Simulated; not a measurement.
Level of theory: DFT PBE, scalar-relativistic, plane waves, PAW. Cutoff 420 eV, Γ-centred meshes of about 0.25 Å⁻¹ or finer for metals and 0.3 Å⁻¹ for insulators (2π included), Gaussian smearing. No spin polarisation.

Temperature and zero-point effects are left out.

Two forms of Sb₂TeO₄ were relaxed alike.

A.

```cif
data_structure
_symmetry_space_group_name_H-M 'C2/m'
_symmetry_Int_Tables_number 12
_cell_length_a 9.2259
_cell_length_b 3.9406
_cell_length_c 7.9229
_cell_angle_alpha 90.000
_cell_angle_beta 109.999
_cell_angle_gamma 90.000
_cell_volume 270.67
loop_
_atom_site_label
_atom_site_type_symbol
_atom_site_symmetry_multiplicity
_atom_site_Wyckoff_symbol
_atom_site_fract_x
_atom_site_fract_y
_atom_site_fract_z
_atom_site_occupancy
Sb1 Sb 4 i 0.78831 0.00000 0.34247 1
Te1 Te 2 a 0.00000 0.00000 0.00000 1
O1 O 4 i 0.76403 0.00000 0.59694 1
O2 O 4 i 0.56816 0.00000 0.17690 1
```

B.

```cif
data_structure
_symmetry_space_group_name_H-M 'C2/m'
_symmetry_Int_Tables_number 12
_cell_length_a 11.0852
_cell_length_b 5.4692
_cell_length_c 4.6190
_cell_angle_alpha 90.000
_cell_angle_beta 107.583
_cell_angle_gamma 90.000
_cell_volume 266.96
loop_
_atom_site_label
_atom_site_type_symbol
_atom_site_symmetry_multiplicity
_atom_site_Wyckoff_symbol
_atom_site_fract_x
_atom_site_fract_y
_atom_site_fract_z
_atom_site_occupancy
Sb1 Sb 4 i 0.67982 0.00000 0.59779 1
Te1 Te 2 a 0.00000 0.00000 0.00000 1
O1 O 8 j 0.83584 0.24411 0.75334 1
```

Question: Which form is favoured at zero pressure, and by what margin per atom?

Answer: B is lower, by 12 meV/atom. A has space group C2/m (No. 12), 19.3 Å³/atom and no gap on its mesh; B has space group C2/m (No. 12), 19.1 Å³/atom and a gap of 0.10 eV. Counting O atoms around Sb and Te (those within 1.25 times the shortest such distance or 1.15 times the sum of covalent radii, 1.27 where that leaves under three), A and B both have Sb 4, Te 4. Both come from trial cells of a structure search.

For metals, differences of a few meV/atom aren't resolved. No dispersion correction is applied, so the spacing and binding between layers, chains or molecules are poorly described (C2/m at 19.3 Å³/atom, C2/m at 19.1 Å³/atom), and this can change margins and order among such cells. These runs have no spin–orbit coupling, which can matter for Sb and Te. Kohn–Sham gaps at this level usually fall short of measured ones. The missing spin–orbit coupling can work the other way here. The zero gap of C2/m at 19.3 Å³/atom may come from the functional, which often closes small gaps. Small gaps are read on the mesh alone, and bands can cross between its points. Cells relaxed within their symmetry can be saddle points.

Wall time of the runs, where recorded: PBE cell relaxation (2 runs, 7 atoms), 23 s to 2 min each on 1 to 4 threads; PBE phonon run, 11 min on 3 threads. They ran on Arm Neoverse V2. Launch command of the longest: `dft run input.yaml --threads 3 --pin off --max-ram 7680MiB --backend cpu --events-out ev --progress --plain --runs-dir out`. The times give a sense of scale, and aren't a controlled comparison. The hosts were shared with other jobs. The program was a development build.
